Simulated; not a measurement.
All-electron card of RuN

```
Ru N
1.0
     3.12404    0.00000    0.00000
    -1.56202    2.70550    0.00000
     0.00000    0.00000    5.57071
Ru N
2 2
Direct
  0.33333 0.66667 0.00977
  0.66667 0.33333 0.50977
  0.33333 0.66667 0.36623
  0.66667 0.33333 0.86623
```

Atoms are numbered in the order listed.

The structure comes from a relaxation in the same program, started in the wurtzite type, and has space group P6_3mc. Whether it is a known phase or the ground state wasn't checked.

Methods: DFT, PBE, all-electron LAPW, scalar-relativistic; DFT, PBE, PAW with the program's default frozen-core files, scalar-relativistic.

For LAPW: a Γ-centred 13×13×7 k mesh, Fermi–Dirac smearing of 0.08 eV, basis error target 0.5 meV/atom, no spin polarisation. PAW takes a cutoff of 420 eV at this cell. The runs share mesh, smearing and spin set-up. Values come from LAPW unless marked.

* Band gap: none: bands cross the Fermi level, a metal
* Density of states at the Fermi level (0.2 eV bin): 2.06 states/eV per cell
* Löwdin charges (with 0.21 e of the cell spilling out of the atomic basis, so their sizes and signs hang on that basis): Ru1 0.68, N3 -0.57 e
* Bader charges (from the PAW run): Ru1 +0.98, N3 -0.98 e
* Volume per atom: 11.77 Å³
* Pressure at this cell: -0.03 GPa

Of two timed runs behind this (inputs of 4 atoms), the shorter took 85 s of wall time and the longer 6.2 min, on one thread of Arm Neoverse N1. Launch command: `dft run input.yaml --threads 1 --pin off --max-ram 4096MiB --backend cpu --events-out ev --progress --plain --runs-dir out`. The hosts were shared with other jobs. The program was a development build.
